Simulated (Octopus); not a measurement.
# TePd (Pm-3m) in Octopus: reference runs

How does TePd come out in PBE? The cell is run as given.

Everything below comes from runs of Octopus 16.4. Logs are shortened: lines on timing, memory, paths and dates and some standing lists are left out, and cuts for length are marked.

## Step 1: The crystal as given

Symmetry: Pm-3m, No. 221, cubic system. The conventional cell has a = 3.631 Å, b = 3.631 Å, c = 3.631 Å, α = 90.00°, β = 90.00°, γ = 90.00°. Around Pd (site symmetry m-3m) lie 8 Te at 3.14 Å. Te (site symmetry m-3m) has 8 Pd at 3.14 Å as nearest neighbours.

Measurements of this composition are mostly on another form, of space group No. 194.

## Step 2: Single point, PBE

The input, inp:

```
CalculationMode = gs
UnitsOutput = eV_Angstrom
PeriodicDimensions = 3
ExperimentalFeatures = yes
PseudopotentialSet = none
%Species
 "Pd" | species_pseudo | file | "Pd.upf"
 "Te" | species_pseudo | file | "Te.upf"
%
%LatticeParameters
 1*angstrom | 1*angstrom | 1*angstrom
%
%LatticeVectors
 3.63109312 | 0 | 0
 0 | 3.63109312 | 0
 0 | 0 | 3.63109312
%
%ReducedCoordinates
 "Pd" | 0 | 0 | 0
 "Te" | 0.5 | 0.5 | 0.5
%
%Spacing
 0.12103644*angstrom | 0.12103644*angstrom | 0.12103644*angstrom
%
DerivativesOrder = 8
%KPointsGrid
 7 | 7 | 7
%
KPointsUseSymmetries = yes
XCFunctional = gga_x_pbe + gga_c_pbe
SmearingFunction = fermi_dirac
Smearing = 0.05*eV
ExtraStates = 8
Eigensolver = chebyshev_filter
ConvRelDens = 3e-7
MaximumIter = 120
%Output
 density | cube
 elf | cube
 potential | cube
%
```

Potentials or basis: PseudoDojo 0.4.1 standard (PBE).

The run is started by

```bash
OMP_NUM_THREADS=1 octopus > out.log
```

out.log:

```text
Running octopus

[... 13 lines left out ...]

Input: [AllElectronType = no]
Input: [PseudopotentialSet = none]
Reading Coordinates from ReducedCoordinates block
Info: default mass for species Pd:  106.420000 amu.
Info: default vdW radius for species Pd:    4.062911 [b]
Info: default mass for species Te:  127.600000 amu.
Info: default vdW radius for species Te:    3.760555 [b]

****************************** Species *******************************
  Species 'Pd'
    type             : pseudopotential
    file             : 'Pd.upf'
    file format      : UPF2
    valence charge   : 18.0
    atomic number    :  46
    form on file     : kleinman-bylander
    lmax             : 2
    llocal           : -1
    projectors per l : 2
    total projectors : 6
    application form : kleinman-bylander
    orbitals         :  9
    bound orbitals   :  9

  Species 'Te'
    type             : pseudopotential
    file             : 'Te.upf'
    file format      : UPF2
    valence charge   : 16.0
    atomic number    :  52
    form on file     : kleinman-bylander
    lmax             : 2
    llocal           : -1
    projectors per l : 2
    total projectors : 6
    application form : kleinman-bylander
    orbitals         :  9
    bound orbitals   :  9

**********************************************************************

***************************** Symmetries *****************************
Space group No.  221
International: Pm-3m
Schoenflies: Oh^1
Info: The system has    48 symmorphic symmetries that can be used.
  Index                Rotation matrix                      Fractional translations
    1 :     1   0   0     0   1   0     0   0   1      0.000000    0.000000    0.000000
    2 :    -1   0   0     0  -1   0     0   0  -1      0.000000    0.000000    0.000000
    3 :     0   1   0    -1   0   0     0   0   1      0.000000    0.000000    0.000000
    4 :     0  -1   0     1   0   0     0   0  -1      0.000000    0.000000    0.000000
    5 :    -1   0   0     0  -1   0     0   0   1      0.000000    0.000000    0.000000
    6 :     1   0   0     0   1   0     0   0  -1      0.000000    0.000000    0.000000
[... 40 lines left out ...]
   47 :     1   0   0     0   0   1     0  -1   0      0.000000    0.000000    0.000000
   48 :    -1   0   0     0   0  -1     0   1   0      0.000000    0.000000    0.000000
Info: The system also has     0 nonsymmorphic symmetries (not used for electrons).
**********************************************************************

Input: [CurvMethod = curv_affine]
Input: [DerivativesStencil = stencil_star]

****************************** Lattice *******************************
  Lattice Vectors [A]
    3.631093    0.000000    0.000000
    0.000000    3.631093    0.000000
    0.000000    0.000000    3.631093
  Cell volume =            47.8754 [A^3]
  Reciprocal-Lattice Vectors [A^-1]
    1.730384    0.000000    0.000000
    0.000000    1.730384    0.000000
    0.000000    0.000000    1.730384
  Cell angles [degree]
    alpha =   90.000
    beta  =   90.000
    gamma =   90.000
**********************************************************************

Checking if the generated full k-point grid is symmetric

    20 k-points generated from parameters :
 ---------------------------------------------------
    n =    7    7    7

    s1  =  0.50  0.50  0.50

   index |      weight  |             coordinates              |
       1 |     0.002915 |    0.000000    0.000000    0.000000  |
       2 |     0.017493 |    0.142857    0.000000    0.000000  |
       3 |     0.034985 |    0.142857    0.142857    0.000000  |
       4 |     0.023324 |    0.142857    0.142857    0.142857  |
       5 |     0.017493 |    0.285714    0.000000    0.000000  |
       6 |     0.069971 |    0.285714    0.142857    0.000000  |
[... 75 lines left out ...]
    orbitals       =  5.2 A

Input: [RelativisticCorrection = non_relativistic]
[... 11 lines left out ...]
      Block       2 contains       4 states:       5 -       8
      Block       3 contains       4 states:       9 -      12
      Block       4 contains       4 states:      13 -      16
      Block       5 contains       4 states:      17 -      20
      Block       6 contains       4 states:      21 -      24
      Block       7 contains       1 states:      25 -      25
Info: Ground-state allocation done.
Info: Could not find 'restart/gs' directory for restart.
[... 18 lines left out ...]
** Warning:
**   Cannot do LCAO for all states because there are not enough atomic orbitals.
**   Required: 25. Available: 18. 7 orbitals will be randomized.

Info: Unnormalized total charge =     34.004215
Info: Renormalized total charge =     34.000000

** Warning:
**   Symmetrization discrepancy ratio (scalar) =  2.04162E-05

Info: Setting up Hamiltonian.
Info: Performing initial LCAO calculation with     18 orbitals.
Info: Getting Hamiltonian matrix elements.

Eigenvalues [eV]
 #st  Spin   Eigenvalue      Occupation
#k =       1, k = (  0.000000,  0.000000,  0.000000)
   1   --   -75.446930       2.000000
   2   --   -41.335722       2.000000
   3   --   -41.335722       2.000000
   4   --   -41.335722       2.000000
   5   --   -31.681806       2.000000
   6   --   -31.681806       2.000000
[... 10 lines left out ...]
  17   --     5.866609       2.000000
  18   --     5.866609       2.000000
#k =       2, k = (  0.142857,  0.000000,  0.000000)
   1   --   -75.398067       2.000000
   2   --   -41.319237       2.000000
   3   --   -41.319237       2.000000
   4   --   -41.173403       2.000000
   5   --   -31.316266       2.000000
   6   --   -31.305333       2.000000
[... 10 lines left out ...]
  17   --     6.612761       2.000000
  18   --     6.612761       2.000000
[... 18 further k-points ...]
Fermi energy =    13.118402 eV
Generating random wavefunctions for states       19 and above
Orthogonalizing wavefunctions.
Info: Ground-state restart information will be written to 'restart/gs'.
Info: SCF using complex wavefunctions.
Info: Starting SCF iteration.

** Warning:
**   Symmetrization discrepancy ratio (scalar) =  7.05535E-02

*********************** SCF CYCLE ITER #    1 ************************
 etot  = -6.40181916E+03 abs_ev   =  1.48E+02 rel_ev   =  2.23E-01
 ediff =        2.35E+02 abs_dens =  2.31E+00 rel_dens =  6.80E-02
Matrix vector products: 500
Converged eigenvectors: 0

#  State  KPoint  Eigenvalue [eV]  Occupation    Error
      1       1      -75.448752    2.000000   ( 8.0E-07)
      1       2      -75.448697    2.000000   ( 3.5E-05)
      1       3      -75.448642    2.000000   ( 5.4E-05)
      1       4      -75.448588    2.000000   ( 3.4E-05)
      1       5      -75.448574    2.000000   ( 3.3E-05)
      1       6      -75.448519    2.000000   ( 5.4E-05)
      1       9      -75.448475    2.000000   ( 5.4E-05)
      1       7      -75.448465    2.000000   ( 5.0E-05)
[... 23 lines left out ...]
     25       9       24.221003    0.000000   ( 2.6E-01)
     24      20       24.365571    0.000000   ( 2.2E-01)
     25      18       24.554718    0.000000   ( 2.5E-01)
     25      19       24.582268    0.000000   ( 2.4E-01)
     25       3       24.725578    0.000000   ( 2.2E-01)
     25      15       25.077646    0.000000   ( 3.0E-01)
     25      20       25.491936    0.000000   ( 1.9E-01)
     25      13       25.699903    0.000000   ( 2.7E-01)

Density of states:

------------------------------%---------------------------------------
------------------------------%---------------------------------------
------------------------------%---------------------------------------
------------------------------%---------------------------------------
-----------------------%------%---------------------------------------
-----------------------%------%------------------------%--------------
-----------------------%------%------------------------%%-------------
-----------------------%------%------------------------%%-------------
%----------------------%------%---------------------%%%%%%---%%-------
%----------------------%------%----------------%%---%%%%%%-%%%%%%%%%%-
                                                        ^

Fermi energy =     6.994119 eV

**********************************************************************

*********************** SCF CYCLE ITER #    2 ************************
 etot  = -6.59888784E+03 abs_ev   =  4.30E+01 rel_ev   =  6.08E-02
 ediff =        7.24E+00 abs_dens =  2.42E+00 rel_dens =  7.13E-02
Matrix vector products: 500
Converged eigenvectors: 0
[... 163 lines left out ...]
*********************** SCF CYCLE ITER #   16 ************************
 etot  = -6.54011910E+03 abs_ev   =  2.21E-05 rel_ev   =  3.14E-08
 ediff =        2.90E-06 abs_dens =  7.86E-07 rel_dens =  2.31E-08
Matrix vector products: 500
Converged eigenvectors: 171

#  State  KPoint  Eigenvalue [eV]  Occupation    Error
      1       1      -78.175752    2.000000   ( 2.6E-08)
      1       2      -78.175705    2.000000   ( 2.5E-08)
      1       3      -78.175658    2.000000   ( 2.6E-08)
      1       4      -78.175611    2.000000   ( 2.6E-08)
      1       5      -78.175600    2.000000   ( 1.8E-08)
      1       6      -78.175553    2.000000   ( 2.6E-08)
      1       9      -78.175515    2.000000   ( 2.5E-08)
      1       7      -78.175506    2.000000   ( 2.6E-08)
[... 23 lines left out ...]
     25      18       20.606198    0.000000   ( 8.9E-02)
     25       4       20.649991    0.000000   ( 1.0E-01)
     25      16       21.050990    0.000000   ( 5.2E-02)
     24      19       21.361393    0.000000   ( 5.8E-02)
     25      19       21.962965    0.000000   ( 6.3E-02)
     23      20       21.989760    0.000000   ( 3.6E-02)
     24      20       21.994177    0.000000   ( 4.0E-02)
     25      20       23.004642    0.000000   ( 5.1E-02)

Density of states:

--------------------------------%-------------------------------------
--------------------------------%-------------------------------------
--------------------------------%-------------------------------------
--------------------------------%-----------------------%-------------
-----------------------%--------%-----------------------%-------------
-----------------------%--------%-----------------------%-------------
-----------------------%--------%-----------------------%-------------
-----------------------%--------%----------------------%%-------------
%----------------------%--------%---------------------%%%%%---%%%%----
%----------------------%--------%----------------%%---%%%%%%%%%%%%%%%-
                                                         ^

Fermi energy =     5.876349 eV

**********************************************************************

Info: SCF converged in   16 iterations

** Warning:
**   Some of the states are not fully converged!

Info: Number of matrix-vector products:       8000
Info: Writing output to static/

Info: Finished writing information to 'restart/gs'.

Octopus emitted 21 warnings.
```

Run time: 3.3 min. Hardware: 1 thread of Arm Neoverse V1, shared host; peak memory 0.66 GiB.

What came out:

- Free energy: -6540.1314 eV
- Band gap on the k mesh: none (metal or under the smearing width)

Levels at points of the mesh, in eV from the Fermi level:
```
           k point  band 15  band 16  band 17  band 18  band 19  band 20
(0.00, 0.00, 0.00)    -2.03    -0.86    -0.86    -0.86     1.27     6.28
```

The run has no spin-orbit coupling, so splittings on Te are missing.
